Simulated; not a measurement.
The calculation used an electronic-structure code, DFT PBE, scalar-relativistic, plane waves, PAW, and for the lanthanide a 4f-in-core norm-conserving potential. Settings: cutoff 630 eV, Γ-centred meshes spaced at most about 0.3 Å⁻¹, and about 0.25 Å⁻¹ or finer for metals (2π included), Gaussian smearing. No spin polarisation.

Temperature and zero-point effects are left out.

Two relaxed structures of Dy2Be3O:

A.

```
Dy Be O
1.0
     4.50323    0.00000    0.00000
    -2.25162    3.89992    0.00000
     0.00000    0.00000    5.17284
Dy Be O
2 3 1
Cartesian
  0.0000 2.5999 0.0000
  2.2516 1.3000 0.0000
  2.5477 0.0000 2.5864
  -1.2739 2.2064 2.5864
  0.9778 1.6935 2.5864
  0.0000 0.0000 0.0000
```

B.

```
Dy Be O
1.0
     5.30343    0.00000    0.00000
    -2.65172    4.59291    0.00000
     0.00000    0.00000    5.07289
Dy Be O
2 3 1
Direct
  0.33333 0.66667 0.00000
  0.66667 0.33333 0.00000
  0.00000 0.00000 0.21053
  0.00000 0.00000 0.78947
  0.66667 0.33333 0.50000
  0.00000 0.00000 0.50000
```

Question: Which form is favoured at zero pressure, and by what margin per atom?

Answer: B is lower, by 45 meV/atom. A has space group P-62m (No. 189), 15.1 Å³/atom and no gap on its mesh; B has space group P-6m2 (No. 187), 20.6 Å³/atom and no gap. Counting Be or Dy atoms around O (for each partner element, those within 1.25 times its shortest distance or 1.15 times the sum of covalent radii, where it is the nearest in units of that sum or under 1.3), A has O 6 and B has O 2. The lower one is the more open, so pressure narrows the difference. Even the lower one lies +0.30 eV/atom against the reference forms of the elements (uncorrected), so neither is stable at this level. In A, Dy has 3 Dy at 2.60 Å, 3 O at 2.60 Å and 6 Be at 2.91 Å; around Be lie 4 Be at 2.31 Å and 4 Dy at 2.91 Å; around O lie 6 Dy at 2.60 Å. In B, around Dy on its first site lie 3 Dy at 3.06 Å and 6 Be at 3.24 Å; Be on a site of symmetry 3m has 1 O at 1.47 Å, 1 Be at 2.14 Å, 1 Be at 2.94 Å and 6 Dy at 3.24 Å; O is surrounded by 2 Be at 1.47 Å; 2 more sites not described. Both come from invented guesses. The lowest form computed isn't among them: it has space group R-3m (No. 166), 14.7 Å³/atom and lies 0.94 eV/atom below the best shown.

Cells relaxed within their symmetry can be saddle points. Some structure types and database cells were kept out of the candidates from the start, so a known form may be missing.

The lanthanide is trivalent by construction, without f bands, f moments or other valences.
